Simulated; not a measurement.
System: ZnO (zinc blende type), 2 atoms in the cell.

```xyz
2
Lattice="0.0000 2.3100 2.3100 2.3100 0.0000 2.3100 2.3100 2.3100 0.0000" Properties=species:S:1:pos:R:3 pbc="T T T"
Zn    0.0000    0.0000    0.0000
O     1.1550    1.1550    1.1550
```

These are results of a development build, HSE06, plane waves, PAW datasets (generated soft set 1), not measurements.

Cutoff 420 eV; exchange singularity: regularized; k-mesh 3×3×3 Γ-centred; Fermi–Dirac smearing of 0.02 eV; no spin polarisation.

(1) How large is the gap on this mesh, is it direct, and where do the band edges lie (fractions of the reciprocal vectors of this cell)?

(2) List the levels near the gap at (0.000, 0.000, 0.000), (0.000, 0.000, 0.333), (0.000, 0.333, 0.333), (0.000, 0.333, -0.333), in eV from the top of the valence band (v1 is the highest filled band, c1 the lowest empty one).

Answers

(1) 2.37 eV, direct at (0.000, 0.000, 0.000).

(2) 
```
                     k     v4     v3     v2     v1    c1     c2     c3
 (0.000, 0.000, 0.000)  -5.62   0.00   0.00   0.00  2.37  15.38  15.38
 (0.000, 0.000, 0.333)  -5.60  -3.55  -0.59  -0.59  6.07  11.04  15.33
 (0.000, 0.333, 0.333)  -5.53  -2.82  -1.60  -1.60  6.47  11.46  13.80
(0.000, 0.333, -0.333)  -5.29  -4.22  -2.79  -1.41  9.13   9.94  12.21
```

The k-mesh is coarse, so these values belong to this mesh and can lie far from the converged ones. This cubic structure is a model: it isn't the usual form of the substance at ambient conditions, and such phases are metastable or hypothetical.
